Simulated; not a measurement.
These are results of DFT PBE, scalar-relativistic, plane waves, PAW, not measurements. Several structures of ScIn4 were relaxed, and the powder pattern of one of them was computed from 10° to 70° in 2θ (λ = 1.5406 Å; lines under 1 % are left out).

Cu Kα1 powder pattern (kinematic, no thermal factors).
```tsv
2θ (°)	relative intensity
16.32	17
23.16	13
28.47	100
32.99	35
37.02	24
40.70	44
47.35	27
50.42	27
53.35	2
56.18	18
58.92	4
61.58	14
64.17	15
69.20	1
```

**Question.** Which structure gives it?
A.

```cif
data_structure
_symmetry_space_group_name_H-M 'Im-3m'
_symmetry_Int_Tables_number 229
_cell_length_a 6.7754
_cell_length_b 6.7754
_cell_length_c 6.7754
_cell_angle_alpha 90.000
_cell_angle_beta 90.000
_cell_angle_gamma 90.000
_cell_volume 311.03
loop_
_atom_site_label
_atom_site_type_symbol
_atom_site_symmetry_multiplicity
_atom_site_Wyckoff_symbol
_atom_site_fract_x
_atom_site_fract_y
_atom_site_fract_z
_atom_site_occupancy
Sc1 Sc 2 a 0.00000 0.00000 0.00000 1
In1 In 8 c 0.25000 0.25000 0.75000 1
```

B.

```cif
data_structure
_symmetry_space_group_name_H-M 'Pm-3m'
_symmetry_Int_Tables_number 221
_cell_length_a 5.6473
_cell_length_b 5.6473
_cell_length_c 5.6473
_cell_angle_alpha 90.000
_cell_angle_beta 90.000
_cell_angle_gamma 90.000
_cell_volume 180.10
loop_
_atom_site_label
_atom_site_type_symbol
_atom_site_symmetry_multiplicity
_atom_site_Wyckoff_symbol
_atom_site_fract_x
_atom_site_fract_y
_atom_site_fract_z
_atom_site_occupancy
Sc1 Sc 1 a 0.00000 0.00000 0.00000 1
In1 In 3 d 0.50000 0.00000 0.00000 1
In2 In 1 b 0.50000 0.50000 0.50000 1
```

C.

```cif
data_structure
_symmetry_space_group_name_H-M 'P-43m'
_symmetry_Int_Tables_number 215
_cell_length_a 5.4258
_cell_length_b 5.4258
_cell_length_c 5.4258
_cell_angle_alpha 90.000
_cell_angle_beta 90.000
_cell_angle_gamma 90.000
_cell_volume 159.73
loop_
_atom_site_label
_atom_site_type_symbol
_atom_site_symmetry_multiplicity
_atom_site_Wyckoff_symbol
_atom_site_fract_x
_atom_site_fract_y
_atom_site_fract_z
_atom_site_occupancy
Sc1 Sc 1 b 0.50000 0.50000 0.50000 1
In1 In 4 e 0.80057 0.80057 0.80057 1
```

**Answer.** C. Its strongest line, at 2θ = 28.47°, has d = λ/(2 sin θ) = 3.133 Å and is the (1 1 1) reflection of the conventional P-43m cell with a = 5.426 Å. The others have their strongest lines at 37.5° (A); 27.3° (B).

The cells needn't be stable.
